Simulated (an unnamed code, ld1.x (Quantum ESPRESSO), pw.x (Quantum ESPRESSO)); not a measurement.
## From atom to crystal: ultrasoft potential for scandium

ld1.x (Quantum ESPRESSO) 7.5 input, shortened:

```
&input
   title='Sc', zed=21., rel=1, dft='PBE', iswitch=3,
   config='[Ar] 3d2 4s1 4p0'
 /
 &inputp
   pseudotype=3, tm=.true., lloc=-2, rcloc=1.65,
   nlcc=.true., new_core_ps=.true., rcore=1.80,
   which_augfun='PSQ', rmatch_augfun_nc=.true.
 /
6
3S  1  0   2.00   0.00  1.90  2.10  0.0
4S  2  0   1.00   0.00  1.90  2.10  0.0
3P  2  1   6.00   0.00  1.60  2.25  0.0
4P  3  1   0.00   0.00  1.60  2.25  0.0
3D  3  2   2.00   0.00  1.90  2.10  0.0
3D  3  2   0.00   4.02  1.90  2.10  0.0
 &test
   configts(1)='3s2 3p6 3d2 4s1 4p0'
 /
```

Crystal test: bcc Sc in pw.x 7.5, no spin, 13³ k-points, Fermi–Dirac smearing 0.01 Ry, cutoffs 45/360 Ry. The lattice is a test structure that the element need not adopt, and mesh and smearing are coarse.

pw.x input:

```
&control
  calculation='scf', prefix='x', pseudo_dir='./', outdir='./tmp', tstress=.true., disk_io='low'
/
&system
  ibrav=0, nat=1, ntyp=1, ecutwfc=45, ecutrho=360, nbnd=13,
  occupations='smearing', smearing='fd', degauss=0.01
/
&electrons
  conv_thr=1e-09, mixing_beta=0.4, electron_maxstep=70
/
ATOMIC_SPECIES
Sc 1.0 Sc.UPF
CELL_PARAMETERS angstrom
  -1.84233498 1.84233498 1.84233498
  1.84233498 -1.84233498 1.84233498
  1.84233498 1.84233498 -1.84233498
ATOMIC_POSITIONS crystal
Sc 0.0000 0.0000 0.0000
K_POINTS automatic
13 13 13 0 0 0
```

```bash
pw.x < Sc.scf.in > Sc.scf.out
```

How does the run end?

Failed: no self-consistency to 1e-9 Ry within 70 iterations. Atomic configuration tests: test run stopped at test 1 of 7 (negative rho). The log shows:

```
     kinetic-energy cutoff     =      45.0000  Ry
     charge density cutoff     =     360.0000  Ry
     scf convergence threshold =      1.0E-09
     Exchange-correlation= PBE
     number of k points=    84  Fermi-Dirac smearing, width (Ry)=  0.0100
     iteration #  1     ecut=    45.00 Ry     beta= 0.40
     negative rho (up, down):  8.006E-01 0.000E+00
     total energy              =     -79.97975336 Ry
     estimated scf accuracy    <      22.07271217 Ry
     iteration #  2     ecut=    45.00 Ry     beta= 0.40
     negative rho (up, down):  3.526E-01 0.000E+00
     total energy              =     -93.97449386 Ry
     estimated scf accuracy    <      10.88247533 Ry
     iteration #  3     ecut=    45.00 Ry     beta= 0.40
     negative rho (up, down):  1.656E-01 0.000E+00
     total energy              =     -93.39918709 Ry
     estimated scf accuracy    <       3.05714129 Ry
     iteration #  4     ecut=    45.00 Ry     beta= 0.40
     negative rho (up, down):  4.061E-01 0.000E+00
     total energy              =     -94.65759166 Ry
     estimated scf accuracy    <       1.60602039 Ry
     [... 62 iterations left out ...]
     iteration # 67     ecut=    45.00 Ry     beta= 0.40
     negative rho (up, down):  6.568E-04 0.000E+00
     total energy              =     -92.52097538 Ry
     estimated scf accuracy    <       0.00783680 Ry
     iteration # 68     ecut=    45.00 Ry     beta= 0.40
     negative rho (up, down):  6.324E-04 0.000E+00
     total energy              =     -92.52105137 Ry
     estimated scf accuracy    <       0.00131705 Ry
     iteration # 69     ecut=    45.00 Ry     beta= 0.40
     negative rho (up, down):  7.090E-04 0.000E+00
     total energy              =     -92.52110531 Ry
     estimated scf accuracy    <       0.00042418 Ry
     iteration # 70     ecut=    45.00 Ry     beta= 0.40
     negative rho (up, down):  6.808E-04 0.000E+00
     total energy              =     -92.52107315 Ry
     estimated scf accuracy    <       0.00168738 Ry
     convergence NOT achieved after  70 iterations: stopping
```
